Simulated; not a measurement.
Level of theory: DFT PBE, scalar-relativistic, plane waves, PAW. Settings: cutoff 420 eV, Γ-centred meshes spaced at most about 0.3 Å⁻¹, and about 0.25 Å⁻¹ or finer for metals (2π included), Gaussian smearing. No spin polarisation.

All energies are static (0 K, no zero-point motion).

Two relaxed structures of Sr₄Yb:

A.

Space group P4/nmm:1 (No. 129). a = 6.424 Å, b = 6.424 Å, c = 14.116 Å, α = 90.00°, β = 90.00°, γ = 90.00°
| atom | site | symmetry | x | y | z |
| --- | --- | --- | --- | --- | --- |
| Sr | 2a | -4m2 | 0.0000 | 0.0000 | 0.0000 |
| Sr | 2c | 4mm | 0.0000 | 0.5000 | 0.4905 |
| Sr | 4f | 2mm. | 0.0000 | 0.0000 | 0.3100 |
| Yb | 2c | 4mm | 0.0000 | 0.5000 | 0.1637 |

B.

Space group P4/mcc (No. 124). a = 8.651 Å, b = 8.651 Å, c = 7.104 Å, α = 90.00°, β = 90.00°, γ = 90.00°
```tsv
atom	site	symmetry	x	y	z
Sr	8m	m..	0.3529	0.1765	0.5000
Yb	2a	422	0.0000	0.0000	0.7500
```

Question: Which form is favoured at zero pressure, and by what margin per atom?

Answer: B is lower, by 116 meV/atom. A has space group P4/nmm (No. 129), 58.3 Å³/atom and no gap on its mesh; B has space group P4/mcc (No. 124), 53.2 Å³/atom and no gap. Counting all near atoms (those within 1.25 times the shortest distance at each site; a plus sign parts nearer from farther groups; a slash parts the counts of unlike sites), A has Sr 4+6/11/13, Yb 8+1 and B has Sr 11, Yb 10. The denser one is the lower, and pressure would at first widen the difference. Even the lower one lies +0.11 eV/atom against the reference forms of the elements (uncorrected), so neither is stable at this level. Both come from invented guesses.

The 4f shell of Yb is treated without a Hubbard U. Cells relaxed within their symmetry can be saddle points.
